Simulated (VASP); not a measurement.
Here is a VASP 6.6.1 calculation.

File INCAR:

```
SYSTEM = Co3Si8
ALGO = Normal
EDIFF = 1E-6
EDIFFG = -0.01
ENCUT = 520
GGA = PE
IBRION = 2
ISIF = 2
ISMEAR = 1
KPAR = 4
LASPH = .True.
LCHARG = .False.
LREAL = .False.
LWAVE = .False.
NELM = 120
NSW = 60
PREC = Accurate
SIGMA = 0.1
```

The input KPOINTS:

```
k-points
0
Gamma
  13 13 1
  0 0 0
```

File POSCAR:

```
Co3Si8
1.0
    3.8402969286      0.0000000000      0.0000000000
   -1.9201484643      3.3257946983      0.0000000000
    0.0000000000      0.0000000000     36.2440000000
Si Co
16 6
Direct
    0.3333333333      0.6666666667      0.1793400287
    0.6666666667      0.3333333333      0.2008608321
    0.6666666667      0.3333333333      0.2656991502
    0.3333333333      0.6666666667      0.3082993047
    0.0000000000      0.0000000000      0.3508994592
    0.6666666667      0.3333333333      0.3934996137
    0.3333333333      0.6666666667      0.4360997682
    0.0000000000      0.0000000000      0.4786999227
    0.6666666667      0.3333333333      0.5213000773
    0.3333333333      0.6666666667      0.5639002318
    0.0000000000      0.0000000000      0.6065003863
    0.6666666667      0.3333333333      0.6491005408
    0.3333333333      0.6666666667      0.6917006953
    0.0000000000      0.0000000000      0.7343008498
    0.0000000000      0.0000000000      0.7991391679
    0.3333333333      0.6666666667      0.8206599713
    0.0000000000      0.0000000000      0.2869992275
    0.3333333333      0.6666666667      0.3721995365
    0.6666666667      0.3333333333      0.4573998455
    0.0000000000      0.0000000000      0.5426001545
    0.3333333333      0.6666666667      0.6278004635
    0.6666666667      0.3333333333      0.7130007725
```

Potentials or basis: VASP PAW PBE potentials, release 64 (Si, Co).

The run is started by

```sh
$ cat potpaw_PBE.64/Si/POTCAR potpaw_PBE.64/Co/POTCAR > POTCAR
$ mpirun -np 4 vasp_std > vasp.out
```

Predict the energy gained by relaxing.

12.2 meV/atom.

Estimate the band gap on the k mesh.

none (metal or under the smearing width).

Forces in eV/Å, atoms in the order of the input:
```
Si   0.000  0.000  0.005
Si   0.000  0.000  0.002
Si   0.000  0.000  0.003
Si   0.000  0.000 -0.005
Si   0.000  0.000  0.006
Si   0.000  0.000  0.001
Si   0.000  0.000 -0.003
Si   0.000  0.000  0.002
Si   0.000  0.000 -0.002
Si   0.000  0.000  0.003
Si   0.000  0.000 -0.001
Si   0.000  0.000 -0.006
Si   0.000  0.000  0.005
Si   0.000  0.000 -0.003
Si   0.000  0.000 -0.002
Si   0.000  0.000 -0.005
Co   0.000  0.000 -0.006
Co   0.000  0.000  0.007
Co   0.000  0.000  0.002
Co   0.000  0.000 -0.002
Co   0.000  0.000 -0.007
Co   0.000  0.000  0.006
```

Spin polarisation is off, so any magnetic state and its effect on volume and gap are missing.

The PBE relaxation behind this (22 atoms in its input) needed 61 min (wall time) on 4 MPI ranks of Intel Xeon 6975P-C (Granite Rapids). The host was shared with other jobs, which can slow a run.
